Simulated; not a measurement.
This input for LuTe in the rocksalt structure was spoiled on purpose:

```yaml
crystal:
  lattice:
    - [0.0, 3.0212322269, 3.0212322269]
    - [3.0212322269, 0.0, 3.0212322269]
    - [3.0212322269, 3.0212322269, 0.0]
  atoms:
    - { symbol: Lu, position: [0.5, 0.5, 0.5] }
    - { symbol: Te, position: [0.0, 0.0, 0.0] }
basis:
  ecutwfc: 420
  ecutrho_ratio: 4
kpoints:
  mp_grid: { grid: [10, 10, 10] }
hamiltonian:
  xc: pbe
scf:
  occupations: { method: fermi_dirac, width: 2.0 }
  max_iter: 100
output:
  forces: true
  stress: true
magnetization:
  noncollinear: true
  spin_orbit: true
```

Launched as:
```sh
dft run input.yaml --threads 4 --pin off --max-ram 8192MiB --backend cpu --events-out ev --progress --plain --runs-dir out
```

What the program printed:

```
SCF iter   1: F=—  HF=-21745.012333 eV  |F-HF|=—  |Δ(HF+E_count)|=         —  Δρ=5.90e-2  dr2=4.41e0  dr2_m=0.00e0 (ungated)  |M|=0.00e0 ∫|m|=0.00e0 μB
SCF iter   2: F=—  HF=-21744.280596 eV  |F-HF|=—  |Δ(HF+E_count)|=   7.32e-1  Δρ=4.23e-2  dr2=2.13e0  dr2_m=0.00e0 (ungated)  |M|=0.00e0 ∫|m|=0.00e0 μB
SCF iter   3: F=—  HF=-21743.736033 eV  |F-HF|=—  |Δ(HF+E_count)|=   5.45e-1  Δρ=3.15e-2  dr2=3.45e-1  dr2_m=0.00e0 (ungated)  |M|=0.00e0 ∫|m|=0.00e0 μB
SCF iter   4: F=—  HF=-21744.103058 eV  |F-HF|=—  |Δ(HF+E_count)|=   3.67e-1  Δρ=4.46e-2  dr2=9.32e-1  dr2_m=0.00e0 (ungated)  |M|=0.00e0 ∫|m|=0.00e0 μB  recentre
SCF iter   5: F=—  HF=-21743.659318 eV  |F-HF|=—  |Δ(HF+E_count)|=   4.44e-1  Δρ=5.41e-3  dr2=9.24e-3  dr2_m=0.00e0 (ungated)  |M|=0.00e0 ∫|m|=0.00e0 μB
SCF iter   6: F=—  HF=-21743.658697 eV  |F-HF|=—  |Δ(HF+E_count)|=   6.21e-4  Δρ=2.15e-3  dr2=1.76e-3  dr2_m=0.00e0 (ungated)  |M|=0.00e0 ∫|m|=0.00e0 μB
SCF iter   7: F=—  HF=-21743.658255 eV  |F-HF|=—  |Δ(HF+E_count)|=   4.42e-4  Δρ=8.81e-4  dr2=3.45e-4  dr2_m=0.00e0 (ungated)  |M|=0.00e0 ∫|m|=0.00e0 μB
SCF iter   8: F=—  HF=-21743.658268 eV  |F-HF|=—  |Δ(HF+E_count)|=   1.29e-5  Δρ=3.74e-4  dr2=6.84e-5  dr2_m=0.00e0 (ungated)  |M|=0.00e0 ∫|m|=0.00e0 μB
SCF iter   9: F=—  HF=-21743.658267 eV  |F-HF|=—  |Δ(HF+E_count)|=   8.28e-7  Δρ=1.28e-4  dr2=5.67e-6  dr2_m=0.00e0 (ungated)  |M|=0.00e0 ∫|m|=0.00e0 μB
SCF iter  10: F=—  HF=-21743.658267 eV  |F-HF|=—  |Δ(HF+E_count)|=   3.56e-7  Δρ=3.94e-5  dr2=5.44e-7  dr2_m=0.00e0 (ungated)  |M|=0.00e0 ∫|m|=0.00e0 μB
SCF iter  11: F=-21743.658267 eV  HF=-21743.658267 eV  |F-HF|=1.71e-8  |Δ(HF+E_count)|=   8.95e-8  Δρ=7.63e-6  dr2=1.99e-8  dr2_m=0.00e0 (ungated)  |M|=0.00e0 ∫|m|=0.00e0 μB
```

```
SCF 1 converged in 11 iterations: F = -21743.658267 eV  dr2 = 1.99e-8
SCF converged after 11 iterations
Magnetization: |M| = 0.0000 μB,  M = (+0.0000, +0.0000, +0.0000) μB
Absolute magnetization: 0.0000 μB (∫|m|)
  site 0: m = (+0.0000, +0.0000, +0.0000) μB, |m| = 0.0000 μB  (R = 1.25 Å)
  site 1: m = (+0.0000, +0.0000, +0.0000) μB, |m| = 0.0000 μB  (R = 1.25 Å)
Free energy (F): -21743.658267 eV
E sigma→0 (E₀):  -21733.219933 eV
Entropy (-TS):   -20.876668 eV (-10438.334 meV/atom)
Fermi energy:    13.212225 eV
--- Forces (eV/Å), atoms counted from 1 ---
  atom   1  Lu     0.00000000     0.00000000     0.00000000
  atom   2  Te     0.00000000     0.00000000     0.00000000
--- Stress (GPa, compression-positive) ---
       17.225100       0.000000       0.000000
        0.000000      17.225100       0.000000
        0.000000       0.000000      17.225100
  P = ⅓ Tr σ = 17.2251 GPa (172.251 kbar)
```

Question: What is wrong with it?

Answer: A smearing of electronvolts. Against the sound input: scf.occupations: {"method": "gaussian", "width": 0.05} → {"method": "fermi_dirac", "width": 2.0} (the cap on iterations is only a precaution).

The run converged all the same; its pressure of 17 GPa shows the fault against the sound run's. Its energy lies 544 meV/atom from the sound one. Run time: 11 s on 4 threads of Arm Neoverse V2 (shared host), peak memory 0.96 GiB. The run before the change (PBE with spin–orbit coupling, 420 eV, 10×10×10 mesh) gave:

```tsv
run	P (GPa)	gap on the mesh (eV)	cell moment (μB)	largest force component (eV/Å)
sound	0.0	metal	0.00 (no moment typed)	0.000
spoiled	17.2	metal	0.00 (no moment typed)	0.000
```

The start was a prototype's sites filled with these elements; the Crystallography Open Database holds the compound in this structure.
